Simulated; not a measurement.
Computed with DFT PBE, scalar-relativistic, plane waves, PAW. All cells share a 420 eV cutoff and Γ-centred k meshes spaced about 0.3 Å⁻¹ or finer (0.25 for metals, 2π included). No spin polarisation.

All energies are static (0 K, no zero-point motion).

Two relaxed structures of Ta2SN4:

A.

Space group P-1 (No. 2). a = 3.201 Å, b = 5.334 Å, c = 5.545 Å, α = 97.21°, β = 105.77°, γ = 92.97°
| atom | site | symmetry | x | y | z |
| --- | --- | --- | --- | --- | --- |
| Ta | 1a | -1 | 0.0000 | 0.0000 | 0.0000 |
| Ta | 1e | -1 | 0.5000 | 0.5000 | 0.0000 |
| S | 1f | -1 | 0.5000 | 0.0000 | 0.5000 |
| N | 2i | 1 | 0.4003 | 0.8105 | 0.7931 |
| N | 2i | 1 | 0.8834 | 0.3042 | 0.7988 |

B.

Space group Cm (No. 8). a = 6.441 Å, b = 7.200 Å, c = 6.081 Å, α = 90.00°, β = 105.35°, γ = 90.00°
| atom | site | symmetry | x | y | z |
| --- | --- | --- | --- | --- | --- |
| Ta | 4b | 1 | 0.5249 | 0.2499 | 0.5283 |
| S | 2a | m | 0.8573 | 0.0000 | 0.8568 |
| N | 4b | 1 | 0.7320 | 0.7384 | 0.3572 |
| N | 2a | m | 0.0361 | 0.0000 | 0.6861 |
| N | 2a | m | 0.5928 | 0.0000 | 0.6861 |

Question: Which form is favoured at zero pressure, and by what margin per atom?

Answer: B is lower, by 145 meV/atom. A has space group P-1 (No. 2), 12.9 Å³/atom and no gap on its mesh; B has space group Cm (No. 8), 19.4 Å³/atom and a gap of 1.95 eV. Counting N atoms around S and Ta (those within 1.25 times the shortest such distance or 1.15 times the sum of covalent radii; the shortest distance is added where it is long for a bond), A has Ta 6, S 4 from 2.1 Å and B has Ta 4, S 2. In A, around Ta on its first site lie 6 N at 2.08–2.15 Å, 2 S at 2.80 Å and 6 Ta at 3.04–3.20 Å; S is surrounded by 4 N at 2.10–2.21 Å and 2 Ta at 2.80 Å; N on its first site is surrounded by 3 Ta at 2.08–2.15 Å and 1 S at 2.10 Å; 2 more sites not described. In B, Ta is surrounded by 2 N at 1.90 Å and 2 N at 2.03 Å; S is surrounded by 2 N at 1.74 Å; around N on a site of symmetry 1 lie 2 Ta at 1.90 Å; 2 more sites not described. Both come from trial cells of a structure search, whose lowest cell (P1, 18.3 Å³/atom) lies 37 meV/atom below the lower of the two.

No dispersion correction is applied, so the spacing and binding between layers, chains or molecules are poorly described (Cm), and this can change margins and order among such cells. Spin–orbit coupling, which can matter for Ta, is left out. Kohn–Sham gaps at this level usually fall short of measured ones. Trial moments fell under 0.15 μB along the way in P-1; another start might hold them. With atoms moved at random, B (by 37 meV/atom) fell into a lower structure. A had no clear such test and can be a saddle point. Some structure types and database cells were kept out of the candidates from the start, so a known form may be missing.

Wall-clock times, where recorded: PBE single point (2 runs, 7 atoms), 74 to 75 s each on one thread; PBE cell relaxation (3 runs, 7 atoms), 8.1 to 12 min each on one thread; PBE phonon run, 33 min on 3 threads. They ran on Intel Xeon at 2.5 GHz (Skylake/Cascade Lake). Launch command of the longest: `dft run input.yaml --threads 3 --pin off --max-ram 7680MiB --backend cpu --events-out ev --progress --plain --runs-dir out`. The times give a sense of scale, and aren't a controlled comparison. The hosts were shared with other jobs. The program was a development build.
